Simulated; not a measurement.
Relaxed sheet of SnO₂ (a trial structure of the 1H type):

```xyz
3
Lattice="3.0904 0.0000 0.0000 -1.5452 2.6763 0.0000 0.0000 0.0000 32.0000" Properties=species:S:1:pos:R:3 pbc="T T F"
Sn    0.0000    0.0000   16.0000
O     0.0000    1.7842   17.2305
O     0.0000    1.7842   14.7695
```

Method: DFT PBE+D3(BJ), scalar-relativistic, plane waves, PAW. Plane waves to 420 eV, a k mesh through Γ of 12×12×1 on the computed 3-atom cell and Gaussian smearing (0.02 eV); no spin polarisation. No periodic images along c.

Atoms relax at each strain; stress is positive in compression. Unstrained: gap 0.69 eV, thickness 2.461 Å.

Under biaxial strain:

```tsv
strain (%)	ΔE (meV/cell)	σxx (N/m)	σyy (N/m)	gap	thickness (Å)
-4	188.2	9.95	9.95	1.23 eV	2.494
-2	45.0	4.53	4.53	0.96 eV	2.475
+2	?	?	?	?	?
+4	154.1	-6.82	-6.82	0.20 eV	2.445
+7	435.8	-10.17	-10.17	none (metal or semimetal)	2.438
```

Q: Fill in the missing row.

A: ΔE (meV/cell): 40.5, σxx (N/m): -3.75, σyy (N/m): -3.75, gap: 0.44 eV, thickness (Å): 2.451.

The smearing is narrow for a metal on this mesh. Gaps are read on the k points sampled, so a band crossing between them can be missed.

Wall time of the runs with 3 atoms in the input, where recorded: PBE+D3(BJ) cell relaxation, 10 s; PBE+D3(BJ) relaxation (5 runs), 15 to 19 s each. They ran on one thread of AMD EPYC 9R45 (Zen 5). The times give a sense of scale, and aren't a controlled comparison. The hosts were shared, so the times are rough. The program was a development build.
